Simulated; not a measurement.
Theory: DFT PBE, scalar-relativistic, plane waves, PAW. Cutoff 420 eV, Γ-centred meshes of about 0.25 Å⁻¹ or finer for metals and 0.3 Å⁻¹ for insulators (2π included), Gaussian smearing. No spin polarisation.

These are static total energies at zero pressure.

Two forms of TaSi2 were relaxed alike.

A.

```cif
data_structure
_symmetry_space_group_name_H-M 'I4/mmm'
_symmetry_Int_Tables_number 139
_cell_length_a 3.2837
_cell_length_b 3.2837
_cell_length_c 8.2120
_cell_angle_alpha 90.000
_cell_angle_beta 90.000
_cell_angle_gamma 90.000
_cell_volume 88.54
loop_
_atom_site_label
_atom_site_type_symbol
_atom_site_symmetry_multiplicity
_atom_site_Wyckoff_symbol
_atom_site_fract_x
_atom_site_fract_y
_atom_site_fract_z
_atom_site_occupancy
Ta1 Ta 2 a 0.00000 0.00000 0.00000 1
Si1 Si 4 e 0.00000 0.00000 0.33176 1
```

B.

```cif
data_structure
_symmetry_space_group_name_H-M 'Fddd:1'
_symmetry_Int_Tables_number 70
_cell_length_a 4.7994
_cell_length_b 8.5372
_cell_length_c 8.6608
_cell_angle_alpha 90.000
_cell_angle_beta 90.000
_cell_angle_gamma 90.000
_cell_volume 354.86
loop_
_atom_site_label
_atom_site_type_symbol
_atom_site_symmetry_multiplicity
_atom_site_Wyckoff_symbol
_atom_site_fract_x
_atom_site_fract_y
_atom_site_fract_z
_atom_site_occupancy
Ta1 Ta 8 b 0.50000 0.00000 0.00000 1
Si1 Si 16 f 0.00000 0.84954 0.00000 1
```

Question: Which is lower in energy, and by how much?

Answer: B is lower, by 40 meV/atom. A has the MoSi2 (C11b) type, space group I4/mmm (No. 139), 14.8 Å³/atom and no gap on its mesh; B has space group Fddd (No. 70), 14.8 Å³/atom and no gap. Counting Si atoms around Ta (those within 1.25 times the shortest such distance or 1.15 times the sum of covalent radii; a plus sign parts nearer from farther groups), A has Ta 10 and B has Ta 8+2. B holds Si–Si bonds in all directions (shortest 2.51 Å); in A the shortest Si–Si distance is 2.68 Å, near bonding range too. In A, around Ta lie 10 Si at 2.70–2.72 Å and 4 Ta at 3.28 Å; Si has 5 Si at 2.68–2.76 Å, 5 Ta at 2.70–2.72 Å and 4 Si at 3.28 Å. In B, Ta has 8 Si at 2.62–2.72 Å, 2 Si at 2.98 Å and 4 Ta at 3.27 Å; around Si lie 3 Si at 2.51–2.57 Å, 4 Ta at 2.62–2.72 Å, 2 Si at 2.94 Å, 1 Ta at 2.98 Å and 4 Si at 3.27 Å. Both come from trial cells of a structure search, whose lowest cell (P6_222, 14.7 Å³/atom) lies 30 meV/atom below the lower of the two. The part of the Crystallography Open Database at hand lists TaSi2 in space groups No. 180, 181; no cell shown has one of them.

Spin–orbit coupling, which can matter for Ta, is left out. With atoms moved at random, A and B came back. Some structure types and database cells were kept out of the candidates from the start, so a known form may be missing.

B is the favoured of the two forms, but neither is the ground state, since the search found a lower P6_222 cell. That agrees with the known hexagonal C40 structure of TaSi2, whose space group it shares. B's geometry matches the TiSi2 (C54) type, so A and B can both be read as stackings of similar pseudo-hexagonal TaSi2 layers, as can C40. The energy differences therefore reflect stacking and the accompanying layer distortion rather than a wholesale change of bonding.

The nearly equal volumes argue against packing density as the cause. B has shorter Si–Si contacts, though even these are stretched compared with elemental silicon, and some shorter Ta–Si contacts, which probably strengthen its covalent Si p–Ta d bonding. Electron count likely matters too: the C11b arrangement suits group 6 disilicides such as MoSi2, whereas tantalum supplies one valence electron fewer. Total energies alone cannot separate the Si–Si contribution from the Ta–Si one.

Run times: 3 of the runs behind this (PBE cell relaxation; inputs of 3 to 9 atoms) took 19 to 28 s of wall time each, on one thread of AMD EPYC 9R45 (Zen 5). Launch command: `dft run input.yaml --threads 1 --pin off --max-ram 2560MiB --backend cpu --events-out ev --progress --plain --runs-dir out`. The hosts were shared, and the program was a development build.
